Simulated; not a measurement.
**BeZn2Se3 under compression: one row to predict**

The cell was found from a proposed guess, not taken from experiment.

Level of theory: DFT PBE, scalar-relativistic, plane waves, PAW. The final run on the 12-atom cell used 420 eV, a Γ-centred 6×6×4 mesh, 0.02 eV smearing and no spin polarisation.

```
Be Zn Se
1.0
     5.86512   -3.38886    0.00000
     5.86512    3.38886    0.00000
     0.00000    0.00000    6.41945
Be Zn Se
2 4 6
Direct
  0.84108 0.15892 0.50027
  0.15892 0.84108 0.00027
  0.49278 0.83259 0.50348
  0.16741 0.50722 0.50348
  0.50722 0.16741 0.00348
  0.83259 0.49278 0.00348
  0.52365 0.16569 0.38878
  0.83431 0.47635 0.38878
  0.14346 0.85654 0.35521
  0.16569 0.52365 0.88878
  0.47635 0.83431 0.88878
  0.85654 0.14346 0.85521
```

The cell was set to several volumes, with shape and atoms relaxed at each where symmetry leaves them free. Pressure is positive in compression, and energies count from the lowest row.

| row | V (Å³/atom) | P (GPa) | ΔE (meV/atom) | gap on mesh (eV) |
| --- | --- | --- | --- | --- |
| 1 | 18.714 | 10.44 | 74.3 | 2.58 |
| 2 | 19.352 | 7.17 | 39.4 | 2.42 |
| 3 | 19.990 | ? | ? | ? |
| 4 | 20.628 | 2.02 | 3.9 | 2.12 |
| 5 | 21.266 | 0.00 | 0.0 | 1.99 |
| 6 | 21.904 | -1.72 | 3.5 | 1.85 |
| 7 | 22.541 | -3.19 | 13.3 | 1.73 |
| 8 | 23.392 | -4.81 | 34.7 | 1.57 |

Question: Find B = −V·ΔP/ΔV from rows 4 and 6 and from rows 1 and 2, and from the two its slope B′ and its value B0 at zero pressure.

Answer: Rows 4 and 6 give −(20.628 + 21.904)/2 × (-1.72 − (2.02))/(21.904 − 20.628) = 62.3 GPa at a mean pressure of 0.15 GPa. Rows 1 and 2 give −(18.714 + 19.352)/2 × (7.17 − (10.44))/(19.352 − 18.714) = 97.6 GPa at a mean pressure of 8.80 GPa. So B′ = (97.6 − 62.3)/(8.80 − (0.15)) = 4.08 and B0 = 62.3 − 4.08 × (0.15) = 61.7 GPa. A third-order Birch–Murnaghan fit to all the energies gives B0 = 62.0 GPa and B′ = 4.3.

Question: Estimate the pressure and energy of row 3.

Answer: From row 5, V0 = 21.266 × (1 + (0.00)/61.7) = 21.266 Å³/atom. Murnaghan's form P = (B0/B′)·[(V0/V)^B′ − 1] gives (61.7/4.08) × [(21.266/19.990)^4.08 − 1] = 4.34 GPa; the computed pressure is 4.39 GPa, so the estimate is off by -0.05 GPa. The work of compression from row 4, with the mean of the two pressures, gives ΔE = 3.9 + (4.34 + 2.02)/2 × (20.628 − 19.990)/160.2 × 1000 = 16.6 meV/atom (1 eV/Å³ = 160.2 GPa); the computed value is 16.6 meV/atom.

Question: Fit the gap against pressure through the other rows and estimate it at the computed pressure of row 3.

Answer: Over the 7 rows the mean pressure is 1.4157 GPa and the mean gap is 2.037 eV. The sums of products of deviations are S_xx = 186.7 and S_xy = 12.13, so the slope is 12.13/186.7 = 0.06497 (r = 0.99, rms misfit 0.04 eV). At 4.39 GPa the line gives 2.037 + (0.06497) × (4.39 − 1.4157) = 2.23 eV. The computed value is 2.27 eV, so the line is off by -0.04 eV, no more than the largest miss among the fitted rows (0.06 eV).

Kohn–Sham gaps at this level usually fall short of measured ones. All volumes keep the k mesh of the relaxed cell. A later test with randomly moved atoms came back to the same energy, though modes that don't fit the test's cell weren't probed.

Wall-clock times with 12 atoms in the input, where recorded: PBE cell relaxation (2 runs), 14 s to 2.7 min each; PBE fixed-volume relaxation (7 runs), 1.7 to 2.5 min each. They ran on one thread of AMD EPYC 9R45 (Zen 5). Launch command: `dft run input.yaml --threads 1 --pin off --max-ram 2560MiB --backend cpu --events-out ev --progress --plain --runs-dir out`. The times give a sense of scale, and aren't a controlled comparison. The hosts were shared, so the times are rough. The program was a development build.
